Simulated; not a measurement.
BIr:

```
B Ir
1.0
     2.73593    0.00000    0.00000
     0.00000    2.73593    0.00000
     0.00000    0.00000    2.73593
B Ir
1 1
Direct
  0.50000 0.50000 0.50000
  0.00000 0.00000 0.00000
```

The cell was built by a generator and needn't be a form met in nature.

* Program: an electronic-structure code
* Task: relaxation of cell and atoms
* Functional: LDA
* Potentials or basis: built-in PAW
* Cutoff: 420 eV (not typed: the program's choice for these potentials)
* k mesh: 10 × 10 × 10
* Occupations: fermi-dirac, width 0.05 eV
* Spin: no spin polarisation
* Hubbard terms: Ir d U = 6 eV

At the start: volume 10.24 Å³/atom.

Task: How do energy, volume and symmetry change on relaxing?

Result: It ends after 5 steps and the volume is 9.86 Å³/atom (-3.7 %); space group Pm-3m (No. 221, to 0.05 Å).

Step by step:
```csv
step,energy change (eV),largest force (eV/Å),volume (Å³)
1,0.0000,0.0000,20.48
2,-0.0207,0.0000,19.29
3,-0.0320,0.0000,19.75
4,-0.0321,0.0000,19.73
5,-0.0315,0.0000,19.73
```

Final structure:
```
B Ir
1.0
     2.70193    0.00000    0.00000
     0.00000    2.70193    0.00000
     0.00000    0.00000    2.70193
B Ir
1 1
Direct
  0.50000 0.50000 0.50000
  0.00000 0.00000 0.00000
```

Caveat: the plane-wave basis is chosen anew once the cell has moved, so the energies of steps on either side of that aren't comparable; U without spin polarisation on a metal has little footing; the PAW data sets come from PBE, with cores solved anew for the run's functional, which leaves a small shift of forces and pressure; the U is typed as a test and isn't derived for this compound.

Time and hardware: the LDA+U cell relaxation behind this (2 atoms in its input) took 4.7 s of wall time on 2 threads of Arm Neoverse V2, with a peak memory of 0.3 GiB. Launch command: `dft run input.yaml --threads 2 --pin off --max-ram 5632MiB --backend cpu --events-out ev --progress --plain --runs-dir out`. The host was shared with other jobs. The program was a development build.
